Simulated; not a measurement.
Free-standing sheet of GdSBr:

```yaml
crystal:
  lattice:
    - [4.09890, 0.00000, 0.00000]
    - [-2.04945, 3.54975, 0.00000]
    - [0.00000, 0.00000, 32.00000]
  periodic: [true, true, false]
  atoms:
    - { symbol: Gd, position: [0.00000, 0.00000, 0.50680] }
    - { symbol: S, position: [0.33333, 0.66667, 0.54451] }
    - { symbol: Br, position: [0.66667, 0.33333, 0.44869] }
```

The calculation used DFT PBE+U+D3(BJ), scalar-relativistic, plane waves, PAW. Settings: cutoff 420 eV, Γ-centred mesh 6×6×1 on the computed 3-atom cell, Gaussian smearing of 0.02 eV; U_eff Gd 6.00 eV on the f shells (Löwdin-orthogonalised atomic orbitals); collinear spin with starting moments 7.7 0.0 0.0 μB. The sheet is isolated along c (Coulomb cut-off).

Without a field its gap is 3.48 eV.

(1) An external electric field is applied along +c with the atoms held. How do the gap, the energy and the largest force respond?

All gaps are read on the mesh alone; along a band path they come out up to 0.01 eV smaller.

The state reached may not be the lowest one. Spin-orbit coupling is left out, which matters for the bands of heavy elements. The sheet is a generated trial structure of the 1T type, which may not exist.

## Answers

(1) 
```json
{"field (V/Å)": "-0.20", "gap": "3.48 eV", "ΔE (meV/cell)": "-18.3", "largest force (eV/Å)": "0.100"}
{"field (V/Å)": "+0.10", "gap": "3.48 eV", "ΔE (meV/cell)": "3.7", "largest force (eV/Å)": "0.054"}
{"field (V/Å)": "+0.20", "gap": "3.47 eV", "ΔE (meV/cell)": "3.8", "largest force (eV/Å)": "0.106"}
{"field (V/Å)": "+0.35", "gap": "3.47 eV", "ΔE (meV/cell)": "-2.8", "largest force (eV/Å)": "0.183"}
```

The energies follow ΔE = −p·F − ½·α·F² with |p| = 0.055 e·Å and α = 0.362 e·Å²/V a cell (5.2 Å³ as a polarisability volume), for clamped atoms.

Wall-clock times with 3 atoms in the input: PBE+U+D3(BJ) cell relaxation, 8.6 s; PBE+U+D3(BJ) single point (4 runs), 11 to 18 s each. They ran on 4 threads of Intel Xeon Platinum 8488C (Sapphire Rapids). Launch command: `dft run input.yaml --threads 4 --pin off --max-ram 10240MiB --backend cpu --events-out ev --progress --plain --runs-dir out`. This isn't a like-for-like benchmark. The hosts were shared, so the times are rough. The program was a development build.
